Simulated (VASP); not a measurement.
The system is CeS.

```
Ce S
1.0
     0.00000    2.88300    2.88300
     2.88300    0.00000    2.88300
     2.88300    2.88300    0.00000
Ce S
1 1
Cartesian
  2.8830 2.8830 2.8830
  0.0000 0.0000 0.0000
```

The cell comes from a database or a generator and needn't be the stable form of this composition.

Base run:

```yaml
Program: VASP 6.6.1
Functional: PBE
Potentials_or_basis: VASP PAW PBE potentials, release 64 (Ce, S)
Cutoff: 520 eV
k_mesh: 6 × 6 × 6
Occupations: gaussian, width 0.05 eV
Spin: collinear spin, ferromagnetic start
Starting_moments: "[1.0, 0.0] μB"
Hubbard_terms: Ce f U = 4 eV
```

Its results: pressure -0.6 GPa.

Question: The run is repeated on the same cell with these changes: further incar settings from ALGO = Fast; EDIFF = 1e-06 to ALGO = Fast; EDIFF = 1e-06; NBANDS = 20; fixed moment from none to 0 μB. What comes out?

Answer: Pressure -4.4 GPa.

Caveats: the magnetic or orbital state may not be the lowest; the total moment is fixed, so each spin has its own Fermi level (some runs).

Time and hardware: of two timed runs behind this (PBE+U single point; inputs of 2 atoms), the shorter took 47 s of wall time and the longer 59 s, on one MPI rank of Intel Xeon 6975P-C (Granite Rapids). Launch command: `mpirun -np 1 vasp_std > vasp.out`. The hosts were shared with other jobs, which can slow a run.
